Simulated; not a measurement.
## Structure relaxation of Ga3Co

Computed with DFT PBE, scalar-relativistic, plane waves, PAW. Cutoff 420 eV, Γ-centred k mesh, Gaussian smearing, no spin polarisation in the final step.

Ga3Co was placed on the A15 structure type (Pm-3n, No. 223), with Co in place of Si, Ga in place of Cr, at a guessed volume.

```
Ga Co
1.0
     5.02896    0.00000    0.00000
     0.00000    5.02896    0.00000
     0.00000    0.00000    5.02896
Ga Co
6 2
Direct
  0.00000 0.50000 0.25000
  0.00000 0.50000 0.75000
  0.25000 0.00000 0.50000
  0.75000 0.00000 0.50000
  0.50000 0.75000 0.00000
  0.50000 0.25000 0.00000
  0.00000 0.00000 0.00000
  0.50000 0.50000 0.50000
```

Cell and atoms relax at zero pressure; the relaxation can't lower the symmetry of the start. After a coarse first stage the cell is made exact in the group found at 0.06 Å.

Energies over the elements count from the elements' standard structures at the same level, with no empirical corrections.

(1) Describe the relaxed structure.

(2) What are its volume, energy, density and gap?

Results:

(1) It keeps Pm-3n (No. 223). The result has the A15 structure. Conventional cell: a = 4.854 Å. Ga is coordinated by 2 Ga at 2.43 Å, 4 Co at 2.71 Å and 8 Ga at 2.97 Å; Co is coordinated by 12 Ga at 2.71 Å.

```
Ga Co
1.0
     4.85399    0.00000    0.00000
     0.00000    4.85399    0.00000
     0.00000    0.00000    4.85399
Ga Co
6 2
Direct
  0.00000 0.50000 0.25000
  0.00000 0.50000 0.75000
  0.25000 0.00000 0.50000
  0.75000 0.00000 0.50000
  0.50000 0.75000 0.00000
  0.50000 0.25000 0.00000
  0.00000 0.00000 0.00000
  0.50000 0.50000 0.50000
```

(2) The volume per atom is 14.30 Å³. The density is 7.79 g/cm³ and the energy over the elements is -0.05 eV/atom. The gap on the 8×8×8 mesh is 0 eV (a metal).

The final run used a 8×8×8 mesh on its 8-atom cell and 0.10 eV smearing. The k mesh leaves about 4 meV/atom of noise in metals. A structure relaxed within its symmetry needn't be a true minimum.

Cost: 3 runs of about 0.97 core-minutes in all, on Intel Xeon 6975P-C (Granite Rapids) (shared hosts).